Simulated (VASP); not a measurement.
Input of a VASP 6.6.1 run:

File INCAR:

```
ALGO = Normal
EDIFF = 1E-6
ENCUT = 400
GGA = PS
ISIF = 2
ISMEAR = 0
ISYM = 0
LASPH = T
LCHARG = F
LREAL = F
LWAVE = F
NBANDS = 13
NELM = 80
PREC = Accurate
SIGMA = 0.01
```

KPOINTS

```
k-points
0
Gamma
  1 1 1
```

Contents of POSCAR:

```
HC                                      
1.0
   12.7048579379      0.0000000000      0.0000000000
    0.0000000000     13.2048579379      0.0000000000
    0.0000000000      0.0000000000     13.7048579379
  C               H             
     2     2
Selective dynamics
Direct
     0.4685424883000024    0.5212602786999980    0.4723769897000025   F   F   F
     0.5321625042298915    0.4859154330824683    0.5282569320249967   T   T   T
     0.4121176394710050    0.5526066977251736    0.4228101931032870   T   T   T
     0.5885911000956598    0.4545734716297184    0.5778046579955707   T   T   T
```

Potentials or basis: VASP PAW PBE potentials, release 64 (C, H).

The run is started by

```sh
$ cat potpaw_PBE.64/C/POTCAR potpaw_PBE.64/H/POTCAR > POTCAR
$ mpirun -np 4 vasp_gam > vasp.out
```

Task: What does it give for the gap between the frontier levels?

Result: 6.75 eV.

Task: Estimate the largest force.

Result: 0.174 eV/Å.

Forces on the atoms (eV/Å):
```
C    0.113 -0.064  0.106
C   -0.117  0.067 -0.110
H   -0.098  0.056 -0.092
H    0.101 -0.059  0.096
```

Caveat: the standard files for N, O and F lose accuracy on very short bonds; the PAW data sets were made with another functional, which shifts forces and pressure a little.

The PBEsol single point behind this (4 atoms in its input) took 48 s of wall time on 4 MPI ranks of AMD EPYC 7R13 (Zen 3). The host was shared with other jobs.
